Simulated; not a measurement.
## Cr3Si8Mo: stable or not

It was reached by relaxing an invented guess, and it needn't be the stable form of this composition.

These are results of DFT PBE, scalar-relativistic, plane waves, PAW, not measurements. The final run on the 12-atom cell used 420 eV, a Γ-centred 10×10×4 mesh, 0.10 eV smearing and no spin polarisation.

Space group Cmmm (No. 65). a = 4.418 Å, b = 7.635 Å, c = 8.817 Å, α = 90.00°, β = 90.00°, γ = 90.00°
```csv
atom,site,symmetry,x,y,z
Cr,4k,mm2,0.0000,0.0000,0.7474
Cr,2c,mmm,0.5000,0.0000,0.5000
Si,8n,m..,0.5000,0.8355,0.7445
Si,4i,m2m,0.5000,0.3365,0.0000
Si,4j,m2m,0.5000,0.3385,0.5000
Mo,2b,mmm,0.5000,0.0000,0.0000
```

The zero of energy is the elements' standard structures at the same level; no fitted shifts are applied.

Q: These tests were run: energy against the elements; random kick, then relaxation without symmetry; phonons on a 2×2×1 q mesh. What do they show?

A:

```tsv
test	result
energy against the elements	−0.38 eV/atom
random kick, then relaxation without symmetry	returns
phonons on a 2×2×1 q mesh	no imaginary mode on the mesh
```

It fails none of these tests. Other phases of the system weren't compared here, so this isn't yet thermodynamic stability.

Trial moments died out on the coarse mesh, so the last step has no spin; another magnetic start might hold. The kick test ran on a coarse mesh. The run for the phonons used a 10×10×4 k mesh and Fermi–Dirac smearing of 0.15 eV.

Wall-clock times, where recorded: PBE single point (12 atoms), 25 s; PBE cell relaxation (2 runs, 12 atoms), 84 s to 2.2 min each; PBE phonon run, 62 min. They ran on 4 threads of Intel Xeon at 2.5 GHz (Skylake/Cascade Lake). Each time covers all that its run computed. The hosts were shared, so the times are rough. The program was a development build.
